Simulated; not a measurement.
Theory: DFT PBE, scalar-relativistic, plane waves, PAW. Settings: cutoff 420 eV, Γ-centred meshes spaced at most about 0.3 Å⁻¹, and about 0.25 Å⁻¹ or finer for metals (2π included), Gaussian smearing. No spin polarisation.

These are static total energies at zero pressure.

Task: Order these relaxed structures of ZnCd2Te3 by energy, lowest first, with the energy over the lowest of them.
A.

```xyz
6
Lattice="3.7565 2.1688 3.5513 -3.7565 2.1688 3.5513 0.0000 -4.3376 3.5513" Properties=species:S:1:pos:R:3 pbc="T T T"
Zn    0.0000    0.0000    5.3270
Cd    0.0000    0.0000    1.3695
Cd    0.0000    0.0000    9.2845
Te   -1.8782   -1.0844    3.5513
Te    0.0000    2.1688    3.5513
Te    1.8782   -1.0844    3.5513
```

B.

```xyz
12
Lattice="4.5651 0.0000 0.0000 -2.2825 3.9535 0.0000 0.0000 0.0000 22.6061" Properties=species:S:1:pos:R:3 pbc="T T T"
Zn    0.0000    2.6356    7.5649
Zn    2.2825    1.3178   18.8680
Cd    0.0000    2.6356   22.5992
Cd    0.0000    2.6356   15.1990
Cd    2.2825    1.3178    3.8959
Cd    2.2825    1.3178   11.2961
Te    0.0000    2.6356    2.8466
Te    0.0000    2.6356   10.2511
Te    0.0000    2.6356   18.0609
Te    2.2825    1.3178    6.7579
Te    2.2825    1.3178   14.1497
Te    2.2825    1.3178   21.5542
```

C.

```xyz
6
Lattice="-2.2821 6.8625 3.2407 2.2821 -6.8625 3.2407 2.2821 6.8625 -3.2407" Properties=species:S:1:pos:R:3 pbc="T T T"
Zn    0.0000    0.0000    0.0022
Cd    0.0000    4.6135    0.0056
Cd    0.0000    9.1114    0.0056
Te    0.0000    6.8625    1.7742
Te    0.0000    2.1925    1.5367
Te    2.2821    4.6700   -1.7040
```

D.

```xyz
6
Lattice="4.2394 0.0000 0.0000 -2.1197 3.6714 0.0000 0.0000 0.0000 10.4511" Properties=species:S:1:pos:R:3 pbc="T T T"
Zn    0.0000    0.0000    0.0000
Cd    0.0000    2.4476    7.0277
Cd    2.1197    1.2238    3.4235
Te    0.0000    0.0000    5.2256
Te    0.0000    2.4476    1.5933
Te    2.1197    1.2238    8.8579
```

Result: C (0 meV/atom), B (15 meV/atom), D (221 meV/atom), A (508 meV/atom). Forms: C Imm2; B P6_3mc; D P-3m1; A R-3m. Counting Te atoms around Cd and Zn (those within 1.25 times the shortest such distance or 1.15 times the sum of covalent radii, 1.27 where that leaves under three): C has Zn 4, Cd 4; B has Zn 4, Cd 4; D has Zn 6, Cd 6; A has Zn 6, Cd 3. All come from invented guesses.

The k mesh leaves some 4 meV/atom of noise in the energy of each metallic cell. Spin–orbit coupling, which can matter for Te, is left out. Cells relaxed within their symmetry can be saddle points. Some candidate types were left out of the draw beforehand, so a known form may be missing.
